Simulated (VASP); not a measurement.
Runs of VASP 6.6.1 on ZrB. Symmetry: Pmm2, No. 25, orthorhombic system. The conventional cell has a = 3.306 Å, b = 3.355 Å, c = 2.943 Å, α = 90.00°, β = 90.00°, γ = 90.00°. Zr (site symmetry mm2) is surrounded by 8 B at 2.60 to 2.99 Å and 2 Zr at 2.94 Å. B (site symmetry mm2) has 8 Zr at 2.60 to 2.99 Å and 2 B at 2.94 Å as nearest neighbours. The cell was built by a generator and needn't be a form met in nature.

```csv
task,level,cell,k mesh,cutoff (eV),smearing,grid for exact exchange (PRECFOCK),screening parameter,mesh quality,gap on the mesh (eV),pressure (GPa),relaxed volume (Å³/atom),largest force (eV/Å)
relaxation of cell and atoms,revPBE+D3(BJ),relaxed,8 × 8 × 9,580,gaussian 0.1 eV,-,-,not flagged,none,0.0,13.12,-
relaxation of cell and atoms,PBE,relaxed,8 × 8 × 9,600,gaussian 0.05 eV,-,-,not flagged,none,0.0,(a),-
single point,PBE,as given,8 × 8 × 9,520,fermi-dirac 0.05 eV,-,-,not flagged,none,-16.1,-,0.20
single point,HSE06,cell strained at random at fixed volume,4 × 4 × 5,520,gaussian 0.1 eV,Fast,0.2 1/A,coarse,none,-17.6,-,0.24
relaxation of the atoms,RPBE,atoms relaxed,8 × 8 × 9,520,gaussian 0.05 eV,-,-,not flagged,none,-16.9,-,0.01
```

Alike in all rows: potentials or basis VASP PAW PBE potentials, release 64 (Zr_sv, B); no spin polarisation.

Q: Estimate the missing entries.

A: (a) 13.73.

Caveats: some runs use coarse meshes; the PAW data sets were made with another functional, which shifts forces and pressure a little (some runs); the volume moved by over 15 % at a fixed basis, so the end points are rough (some runs); pairwise dispersion overbinds metals, which lowers pressure and volume (some runs); so large a pressure means that the cell lies far from this level's equilibrium, or that cutoff or potentials fall short (some runs).

A k mesh can miss the band edges, and the runs leave out spin-orbit coupling on Zr.

A gap of «none» marks a metal or a gap under the smearing width.

Wall-clock times with 2 atoms in the input: PBE single point, 79 s; RPBE relaxation, 7.1 min; PBE cell relaxation, 11 min; revPBE+D3(BJ) cell relaxation, 13 min; HSE06 single point, 13 min. They ran on one MPI rank of AMD EPYC 7R43 (Zen 3). Launch command: `mpirun -np 1 vasp_std > vasp.out`. This isn't a like-for-like benchmark. The hosts were shared with other jobs, which can slow a run.
